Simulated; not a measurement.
input.yaml

```yaml
crystal:
  lattice:
    - [3.5909557285, 0.0, 0.0]
    - [0.0, 3.5909557285, 0.0]
    - [0.0, 0.0, 3.5909557285]
  atoms:
    - { symbol: Ca, position: [0.0, 0.0, 0.0] }
hamiltonian:
  xc: revpbe
  pseudopotentials:
    kind: paw
    paw:
      Ca: "pseudopotentials/Ca.paw"
basis:
  ecutwfc: 420
  fft_grid_basis: typed
kpoints:
  mp_grid: { grid: [14, 14, 14], shift: [0, 0, 0] }
magnetization:
  spin_polarized: false
scf:
  occupations: { method: fermi_dirac, width: 0.1 }
```

Terminal output

```
Engine: dft, aarch64-unknown-linux-gnu
Pseudopotentials: kind: paw
Pseudopotential: Ca, paw, valence charge 10, recommended cutoff 420 eV (normal) 
Functional definition: revPBE
  parameter kappa = 1.245
  parameter beta = 0.06672455060314922
  exchange = pbe_x(kappa = kappa, mu = beta*pi^2/3)
  correlation = pbe_c(beta = beta)
Crystal: 1 atoms, lattice volume = 46.305 Å³
Basis set: ecut = 420 eV, 925 PW (Γ)
Bands: 9, of which v1, the nominal top of the filled ones, is band 5 counted from 1 (4 counted from 0)
Symmetry: 48 space group operations
Space group: Pm-3m (ITA 221), of the structure as read, at distance tolerance 3.6e-5 Å
k-points: 120 of 2744
Non-local potential: Ca, projectors of the file, l = 0: 3, l = 1: 2, l = 2: 2
PAW form: soft (Blöchl's): semilocal exchange-correlation on the pseudo side does not see the compensation charge
PAW frozen core: Ca, regenerated for the run's functional, and the local potential with it (the file was generated under x = pbe(κ = 0.804, μ = 0.2195149727645171), c = pbe(β = 0.06672455060314922))
PAW one-centre angular grid: Ca, 110 points (default); XC on 64 Gauss nodes
Initial density: superposition of atomic densities (neutral atoms: chi_scale 0, normalization atom), corrected by the library's trained network
Initial wavefunctions: pseudopotential atomic-orbital guess
Functional: x = revpbe(κ = 1.245, μ = 0.2195149727645171), c = pbe(β = 0.06672455060314922)
SCF iter   1: F=—  HF=-1819.600556 eV  |F-HF|=—  |Δ(HF+E_count)|=         —  Δρ=2.69e-3  dr2=6.35e-3  ethr=1.77e-3  ⟨swp⟩=5.7  Hψ=8659  notcnv=0
SCF iter   2: F=—  HF=-1819.600943 eV  |F-HF|=—  |Δ(HF+E_count)|=   3.87e-4  Δρ=1.89e-3  dr2=3.37e-3  ethr=6.35e-5  ⟨swp⟩=1.0  Hψ=2041  notcnv=0
SCF iter   3: F=—  HF=-1819.601120 eV  |F-HF|=—  |Δ(HF+E_count)|=   1.76e-4  Δρ=5.83e-4  dr2=4.17e-4  ethr=3.37e-5  ⟨swp⟩=1.2  Hψ=1099  notcnv=0
SCF iter   4: F=—  HF=-1819.601034 eV  |F-HF|=—  |Δ(HF+E_count)|=   8.55e-5  Δρ=1.35e-4  dr2=3.02e-6  ethr=4.17e-6  ⟨swp⟩=2.1  Hψ=1381  notcnv=0
SCF iter   5: F=—  HF=-1819.601040 eV  |F-HF|=—  |Δ(HF+E_count)|=   5.53e-6  Δρ=2.62e-5  dr2=7.03e-7  ethr=3.02e-8  ⟨swp⟩=2.5  Hψ=1704  notcnv=0
SCF iter   6: F=-1819.601039 eV  HF=-1819.601039 eV  |F-HF|=8.86e-9  |Δ(HF+E_count)|=   3.16e-7  Δρ=3.85e-6  dr2=1.27e-8  ethr=1.00e-9  ⟨swp⟩=1.0  Hψ=3379  notcnv=0
SCF 1 converged in 6 iterations: F = -1819.601039 eV  dr2 = 1.27e-8
SCF converged after 6 iterations
Free energy (F): -1819.601039 eV
Harris-Foulkes:  -1819.601039 eV  (|F-HF|=8.86e-9)
Internal energy: -1819.563867 eV  (E = F + TS)
E sigma→0 (E₀):  -1819.582453 eV
Entropy (-TS):   -0.037173 eV (-37.173 meV/atom)
Fermi energy:    4.342359 eV
--- Per-component energies (eV) ---
  E_band       = -184.273962
  E_kinetic    = 275.434655
  E_local      = -894.593547  (includes V_loc(G=0)·N_el)
  E_nonlocal   = 62.909448
  E_hartree    = 302.601139
  E_xc         = -136.120078
  E_vxc        = -169.187877  (∫ρ·V_xc dr)
  E_paw        = -860.883363  (= ΣΔE_a)
  E_vpaw       = -64.035433  (= ΣTr[D̂ρ^β])
  E_aug_tail   = -0.000006  (compensation charges beyond the density's cutoff)
  E_ewald      = -568.874708
  E_core_change = -0.037408  (= ΣΔE_core)
  E_smearing   = -0.037173  (= −TS)
  E_closure    = 0.000000  (closes the sum)
  Σ components = -1819.601039   (vs F -1819.601039, Δ=0.00e0)
```

Launched by

```sh
dft run input.yaml --threads 2 --pin off --max-ram 5120MiB --backend cpu --events-out ev --progress --plain --runs-dir out
```

On 2 threads of Arm Neoverse V2 (shared host) this took about 1.2 s of wall time and 2.2 s of CPU time.
